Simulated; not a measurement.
Relaxed sheet of YbIBr:

```yaml
crystal:
  lattice:
    - [4.28816, 0.00000, 0.00000]
    - [-2.14408, 3.71365, 0.00000]
    - [0.00000, 0.00000, 32.00000]
  periodic: [true, true, false]
  atoms:
    - { symbol: Yb, position: [0.00000, 0.00000, 0.50345] }
    - { symbol: Br, position: [0.33333, 0.66667, 0.55169] }
    - { symbol: I, position: [0.66667, 0.33333, 0.44486] }
```

These are results of DFT PBE+D3(BJ), scalar-relativistic, plane waves, PAW, not measurements. Settings: cutoff 420 eV, Γ-centred mesh 9×9×1 on the computed 3-atom cell, Gaussian smearing of 0.02 eV; no spin polarisation. The sheet is isolated along c (Coulomb cut-off).

Atoms relax at each strain; gaps are the least on the k mesh and, where one was run, the band path; stress is positive in compression. Unstrained, the thickness is 3.419 Å; its gap was read on the k mesh alone and doesn't compare with the rows, so it is left out.

**Question.** How does it respond to strain along x (y held)?

**Answer.** 
```tsv
strain (%)	ΔE (meV/cell)	σxx (N/m)	σyy (N/m)	gap	thickness (Å)
-2	4.3	0.46	0.07	0.94 eV	3.458
+2	4.5	-0.43	-0.09	1.04 eV	3.379
+5	25.6	-0.98	-0.22	1.11 eV	3.321
```

Spin-orbit coupling is left out, which matters for the bands of heavy elements. Without a Hubbard U the f levels lie too near the Fermi level, so gaps, band edges and the localisation of f electrons are unreliable. The sheet is a generated trial structure of the 1T type, which may not exist.

The stresses at ±2 % give C11 = 22 N/m along the strain and C12 = 4 N/m across it. The energy's curvature, (ΔE₊ + ΔE₋)/(ε²·A) with A = 15.92 Å², gives 22 N/m for C11.

Wall-clock times with 3 atoms in the input, where recorded: PBE+D3(BJ) cell relaxation, 29 s; PBE+D3(BJ) relaxation (3 runs), 94 s to 2.3 min each. They ran on 2 threads of Arm Neoverse V1. Launch command: `dft run input.yaml --threads 2 --pin off --max-ram 5632MiB --backend cpu --events-out ev --progress --plain --runs-dir out`. Each time covers all that its run computed. The hosts were shared, so the times are rough. The program was a development build.
